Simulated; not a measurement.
# Al-27 NMR of the central transition in AlHO₂

Cell: a measured structure from the Crystallography Open Database (COD) whose atoms were relaxed with PBE, the cell held.

Space group Pnma (No. 62); a = 9.4210, b = 2.8450, c = 4.4010 Å.

```csv
site,Wyckoff,site symmetry,x,y,z
Al,4c,.m.,0.8570,0.2500,0.0505
H,4c,.m.,0.0926,0.2500,0.4127
O9,4c,.m.,0.1964,0.2500,0.7008
O13,4c,.m.,0.0554,0.2500,0.1964
```

One atom of each set is listed.

All values are calculated (DFT, r2SCAN, plane waves and PAW, scalar-relativistic, 500 eV cutoff, Γ-centred 3×7×5 k-points, Fermi–Dirac smearing 0.02 eV), not measured.

Al-27 has I = 5/2 and Q = 146.6 mb (Pyykkö 2018); at 18.8 T its Larmor frequency is ν₀ = 208.7 MHz. Only the quadrupole interaction is simulated: positions count from each site's isotropic chemical shift, and J coupling is left out, as are shift anisotropy and dipolar coupling, which fast spinning averages.

**Question.** What does the Al-27 spectrum (fast magic-angle spinning) show for each site?

**Answer.** 

| site | first shell | C_Q (MHz) | η | P_Q (MHz) | δ_QIS (ppm) | breadth (kHz) |
| --- | --- | --- | --- | --- | --- | --- |
| Al | 6 O at 1.86–1.98 Å | 2.55 | 0.67 | 2.74 | -1.03 | 0.495 |

δ_QIS = −(ν_Q²/30ν₀²)[I(I+1) − 3/4](1 + η²/3) × 10⁶ ppm with ν_Q = 3|C_Q|/[2I(2I−1)]; it falls as 1/B₀² in ppm, and the breadth as 1/B₀ in kHz.

The largest force is 0.4 eV/Å, so the atoms aren't at the calculated equilibrium and relaxing them would move these values. With these PAW files V_zz is typically within 2 to 3 % of all-electron values, but misses above 10 % occur on Al.

Hardware: 1 thread of AMD EPYC 7R13 Processor (Zen 3) (x86_64; 16 cores open to the job, memory cap 2.5 GiB, no GPU), a shared host with a load of 0.4 a core. Wall time 20 s, CPU time 20 s, peak memory 0.76 GiB.
